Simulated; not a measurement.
CuF2:

```
CELL_PARAMETERS angstrom
2.93669 0.00000 0.00000
-1.46835 2.54325 0.00000
0.00000 0.00000 4.73749
ATOMIC_POSITIONS crystal
Cu 0.00000 0.00000 0.00000
F 0.33333 0.66667 0.25200
F 0.66667 0.33333 0.74800
```

The cell comes from a database or a generator and needn't be the stable form of this composition.

Base run:

| Property | Result |
| --- | --- |
| Program | unnamed code |
| Functional | LDA |
| Potentials or basis | built-in PAW |
| Cutoff | 420 eV (not typed: the program's choice for these potentials) |
| k mesh | 10 × 10 × 6 |
| Occupations | fermi-dirac, width 0.05 eV |
| Spin | no spin polarisation |
| Hubbard terms | Cu d U = 8 eV |

Its results: band gap on the k mesh none (metal or under the smearing width); pressure -7.0 GPa; largest force 1.006 eV/Å.

**Question.** The run is repeated on the same cell with these changes: hubbard terms from Cu d U = 8 eV to Cu d U = 2 eV. What comes out?

**Answer.** Band gap on the k mesh none (metal or under the smearing width); pressure -9.2 GPa; largest force 1.383 eV/Å.

Caveats: an odd number of electrons without spin polarisation forces a metal; a magnetic or distorted state may lie lower; the run has no spin polarisation; U without spin polarisation on a metal has little footing; the PAW data sets come from PBE, with cores solved anew for the run's functional, which leaves a small shift of forces and pressure.

Of two timed runs behind this (inputs of 3 atoms), the shorter needed 4.8 s of wall time and the longer 4.9 s, on 2 threads of AMD EPYC 7R43 (Zen 3). Launch command: `dft run input.yaml --threads 2 --pin off --max-ram 5632MiB --backend cpu --events-out ev --progress --plain --runs-dir out`. The hosts were shared with other jobs. The program was a development build.
